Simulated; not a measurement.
Input and command of a calculation (plane waves; scalar-relativistic PAW potentials unless the input names others):

```yaml
crystal:
  lattice:
    - [4.7309726266, 0.0, 0.0]
    - [0.0, 4.7309726266, 0.0]
    - [0.0, 0.0, 4.7309726266]
  atoms:
    - { symbol: Ni, position: [0.0, 0.0, 0.0] }
    - { symbol: Ge, position: [0.5, 0.0, 0.0] }
    - { symbol: Ge, position: [0.0, 0.5, 0.0] }
    - { symbol: Ge, position: [0.0, 0.0, 0.5] }
    - { symbol: F, position: [0.0, 0.5, 0.5] }
    - { symbol: F, position: [0.5, 0.0, 0.5] }
    - { symbol: F, position: [0.5, 0.5, 0.0] }
basis:
  ecutwfc: "40 Ry/bohr"
kpoints:
  mp_grid: { grid: [8, 8, 8] }
hamiltonian:
  xc: pbe
scf:
  occupations: { method: gaussian, width: 0.1 }
  max_iter: 80
output:
  forces: true
  eigenvalues: true
  stress: true
```

```bash
dft run input.yaml --threads 1 --pin off --max-ram 2560MiB --backend cpu --events-out ev --progress --plain --runs-dir out
```

Question: What will the program do with this input?

Answer: The program refuses it, because of a cutoff in the wrong unit (basis.ecutwfc: 420 → "40 Ry/bohr"). With the sound run's settings it is accepted.

Abridged log:
```
Error: YAML parse error: error: line 15 column 12: unknown unit factor `Ry/bohr`
  --> <input>:15:12
   |
13 |     - { symbol: F, position: [0.5, 0.5, 0.0] }
14 | basis:
15 |   ecutwfc: "40 Ry/bohr"
   |            ^ unknown unit factor `Ry/bohr`
16 | kpoints:
17 |   mp_grid: { grid: [8, 8, 8] }
   |
```